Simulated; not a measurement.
Al started in the widest void in corundum Al2O3, 121 atoms, charge 0

All numbers come from an electronic-structure code (PAW, plane waves, no spin–orbit coupling) at the single k point (¼, ¼, ¼) without its symmetry partners. The atoms were relaxed with PBEsol in a fixed cell; other functionals are single points on those atoms unless said otherwise. The valence top and gap of the host come from its small cell on a dense mesh, with the band extrema sought between the mesh points, lined up by the mean potential, PBEsol gap 6.03 eV, HSE06 gap 7.99 eV.

Relaxed structure:

```xyz
121
Lattice="9.5479 0.0000 0.0000 -4.7739 8.2687 0.0000 0.0000 0.0000 13.0136" Properties=species:S:1:pos:R:3 pbc="T T T"
Al    2.3839    1.3831    2.4179
Al   -0.0204    5.5189    2.3908
Al    7.1563    1.3795    2.3892
Al    4.7753    5.5118    2.4099
Al   -0.0164    2.7650    0.2499
Al   -2.3953    6.8969    0.2488
Al    4.7735    2.7644    0.2479
Al    2.3757    6.9052    0.2672
Al   -0.0144    2.7293    4.0659
Al   -2.3779    6.8678    4.0729
Al    4.7857    2.7588    4.0747
Al    2.4015    6.9455    4.0755
Al   -0.0473    2.7396    6.7136
Al   -2.4044    6.8290    6.7380
Al    4.9627    2.5592    6.7237
Al    2.4004    6.9148    6.7425
Al    4.7801    8.2408    4.5363
Al   -2.3560    4.1093    4.5435
Al    0.0158    8.2530    4.5635
Al    2.2899    4.2675    4.4666
Al   -0.0033    0.0073    1.9036
Al    7.1504    4.1326    1.9074
Al    4.7653    0.0070    1.9141
Al    2.3844    4.1359    1.8847
Al   -4.7511    8.2406    8.4288
Al    7.1584    4.1162    8.4376
Al    0.0091    8.2656    8.4602
Al    2.1515    4.5631    8.7136
Al    9.5372    0.0162   11.0854
Al    7.1346    4.1476   11.1030
Al    4.7437    0.0254   11.1097
Al    2.3974    4.1262   11.2021
Al    2.4074    1.4358    8.9298
Al   -0.1506    5.6207    8.9574
Al    7.1750    1.3735    8.9241
Al    4.7948    5.4920    8.8858
Al    2.3241    1.1600    6.2294
Al   -0.0305    5.5522    6.2976
Al    7.2385    1.3345    6.2603
Al    4.8518    5.4622    6.1966
Al    2.3749    1.3806   12.7798
Al   -0.0198    5.5255   12.7658
Al    7.1514    1.3939   12.7642
Al    4.7678    5.5400   12.7798
Al   -0.0235    2.7683   10.6171
Al   -2.4222    6.9246   10.6178
Al    4.7499    2.7626   10.6007
Al    2.3691    6.9541   10.6623
Al    2.6952    3.7008    6.7523
O    -3.3038    8.2584    3.2327
O    -0.9348    4.1213    3.2175
O     6.2311    0.0041    3.2277
O     3.8243    4.1340    3.2478
O     3.1066    0.1224    1.0861
O     0.7213    4.2582    1.0809
O     7.8822    0.1262    1.0771
O     5.4939    4.2560    1.0884
O     8.8100    1.2578    3.2135
O    -3.1106    5.3968    3.2260
O     4.0457    1.2641    3.2536
O     1.6456    5.4526    3.2120
O     1.6470    2.8946    3.2391
O    -0.7285    7.0011    3.2363
O     6.4326    2.8581    3.2130
O     4.0476    7.0184    3.2150
O     0.9214    1.3893    1.0849
O    -1.4698    5.5176    1.0786
O     5.6917    1.3831    1.0784
O     3.3094    5.5227    1.0882
O    -3.1248    8.2628    7.5764
O    -0.7179    4.2527    7.6216
O     6.4456    0.1424    7.5978
O     4.3806    4.1173    7.4340
O     0.7218    1.4533    5.3299
O    -1.6692    5.5985    5.4168
O     5.6137    1.4205    5.3983
O     3.2002    5.7647    5.3522
O    -1.4671    2.7182    5.4000
O    -3.8297    6.8723    5.3876
O     3.4488    2.4796    5.5122
O     0.9361    6.8856    5.4069
O    -0.7409    1.5038   11.9253
O    -3.1380    5.6407   11.9386
O     4.0342    1.5054   11.9548
O     1.6555    5.6435   11.9673
O    -1.6628    2.8811    9.7685
O     5.4861    7.0061    9.7678
O     3.0663    2.8997    9.8611
O     0.6849    7.0467    9.8349
O     3.1122    2.6454    1.0851
O     0.7128    6.7880    1.0775
O     7.8795    2.6460    1.0670
O     5.5004    6.7831    1.0806
O     3.8760    1.3489    7.6512
O     1.2652    5.8621    7.7282
O     8.6500    1.3369    7.5798
O     6.2772    5.4987    7.5929
O     1.5867    2.3489    7.4374
O    -0.8361    6.8201    7.6238
O     6.5419    2.6057    7.5857
O     4.0465    6.7164    7.6029
O     0.5671    4.0525    5.3721
O    -1.6322    8.0697    5.3935
O     5.5491    3.9736    5.3175
O     3.1456    8.1681    5.4026
O     1.4320    2.7663   11.9609
O    -0.9519    6.9042   11.9448
O     6.2192    2.7678   11.9333
O     3.8370    6.9291   11.9626
O     3.2903    0.0279    9.7950
O     0.8192    4.2519    9.8695
O     8.0855    0.0113    9.7713
O     5.6833    4.1265    9.7586
O     0.7295    1.2898    9.7520
O    -1.7281    5.4169    9.7922
O     5.5093    1.2843    9.7757
O     3.1574    5.4821    9.8707
O    -0.7612    4.0292   11.9502
O    -3.1377    8.1702   11.9379
O     4.0499    4.0373   11.9684
O     1.6383    8.1763   11.9478
```

Chemical potentials μ are those of reference phases of the elements at zero temperature by the same functional (the usual solids, diamond for C, grey Sn, and the molecules H2, N2, O2, F2, Cl2, Br2 and S8).

| functional | E(defect) − E(host) − Σ nμ + q·E_VBM (eV) | monopole (eV) | alignment (eV) | formation energy at E_F = VBM (eV) | moment (μB) | wall time, shared host |
| --- | --- | --- | --- | --- | --- | --- |
| PBEsol | 11.17 | 0.00 | 0.00 | 11.17 | 1.0 | 23 s on NVIDIA GB200 (relaxation) |
| HSE06 | 11.53 | 0.00 | 0.00 | 11.53 | 1.0 | 44 s on NVIDIA GB200 |

HSE06 one-electron levels near the gap (the ten most localised at most), from the host's valence top:

```tsv
level (eV)	spin	filling	atoms sharing it	element of the atom with most weight
4.64	up	1.00	7.7	Al
5.17	down	1.00	6.2	Al
5.97	up	1.00	8.2	Al
8.24	down	0.00	8.7	Al
```

All elements are taken at their own reference at once; growth conditions shift these energies, within the limits that competing phases set.

One k point and a cell of this size can leave errors of several tenths of an eV in such numbers.
